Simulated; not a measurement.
Sn3TeS2: start and end of a relaxation

The guess for Sn3TeS2 was proposed by analogy with related compounds (P-3m1, No. 164). Its size is a guess.

start.xyz

```xyz
6
Lattice="4.2100 0.0000 0.0000 -2.1050 3.6460 0.0000 0.0000 0.0000 10.3000" Properties=species:S:1:pos:R:3 pbc="T T T"
Sn    0.0000    0.0000    5.1500
Sn    0.0000    2.4306    8.4975
Sn    2.1050    1.2153    1.8025
Te    0.0000    0.0000    0.0000
S     0.0000    2.4306    3.5535
S     2.1050    1.2153    6.7465
```

Method: DFT PBE, scalar-relativistic, plane waves, PAW. Cutoff 420 eV, Gaussian smearing, Γ-centred meshes. Cell and atoms relax first on a coarse mesh, the cell is then made exact in the group found at 0.06 to 0.08 Å, and last on a converged mesh; the steps can't lower the symmetry of their start. No spin polarisation.

end.xyz

```xyz
6
Lattice="4.2700 0.0000 0.0000 -2.1350 3.6979 0.0000 0.0000 0.0000 10.4177" Properties=species:S:1:pos:R:3 pbc="T T T"
Sn    0.0000    0.0000    5.2089
Sn    0.0000    2.4653    8.4372
Sn    2.1350    1.2326    1.9805
Te    0.0000    0.0000    0.0000
S     0.0000    2.4653    3.5859
S     2.1350    1.2326    6.8318
```

The symmetry stays P-3m1 (No. 164). The volume per atom grows by 4.0 %, from 26.4 to 27.4 Å³. The shortest distance goes from 2.91 Å (Sn–S) to 2.94 Å (Sn–S).

| Quantity | Value |
| --- | --- |
| Volume per atom | 27.42 Å³ |
| Density | 5.53 g/cm³ |
| Formation energy | −0.352 eV/atom |
| Gap on the 12×12×4 mesh of the 6-atom cell | 0.20 eV |

Formation energies are uncorrected and refer to the elements' standard structures at the same level. The references include grey tin. A negative formation energy is needed for stability but isn't enough: competing phases decide.

The last run used Gaussian smearing of 0.01 eV. These runs have no spin–orbit coupling, which can matter for Te. Kohn–Sham gaps at this level usually fall short of measured ones. The missing spin–orbit coupling can work the other way here. The reference forms of S and Te are held partly by dispersion forces, which this level lacks. Small gaps are read on the mesh alone, and bands can cross between its points. A later test with randomly moved atoms ended 3 meV/atom lower, in Cm at a loose tolerance, which is no clear verdict on its stability.

Of two of the runs behind this (PBE cell relaxation; inputs of 6 atoms), the shorter took 14 s of wall time and the longer 2.2 min, on one thread of Arm Neoverse V2. Launch command: `dft run input.yaml --threads 1 --pin off --max-ram 2560MiB --backend cpu --events-out ev --progress --plain --runs-dir out`. The hosts were shared, so the times are rough. The program was a development build.
